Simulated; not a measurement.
**Equation of state of aluminium, fcc**

Theory: DFT, BLYP, plane waves (420 eV) with PAW, scalar-relativistic. (PAW data from PBE, frozen cores regenerated.)

The cell is scaled uniformly from the relaxed one, with fractional coordinates and shape fixed. Energies are extrapolated to zero smearing, pressures are those at the given smearing. Magnetic state: spin not included.

| V (Å³/atom) | E − E₀ (meV/atom) | P (GPa) |
| --- | --- | --- |
| 15.288 | 58.4 | 10.19 |
| 15.983 | 23.8 | 5.99 |
| 16.678 | 5.5 | 2.68 |
| 17.373 | -0.1 | 0.08 |
| 18.068 | 4.4 | -1.92 |
| 18.762 | 16.6 | -3.44 |
| 19.457 | 34.5 | -4.58 |

Problem. Fit a third-order Birch-Murnaghan equation.

Solution. V₀ = 17.38 Å³/atom, B₀ = 57 GPa, B₀′ = 5.4.

Cost: 7 timed runs behind this (BLYP equation of state) took 2.4 to 4.3 s of wall time each (median 3.3 s), on one thread (processor not recorded). The program was a development build.
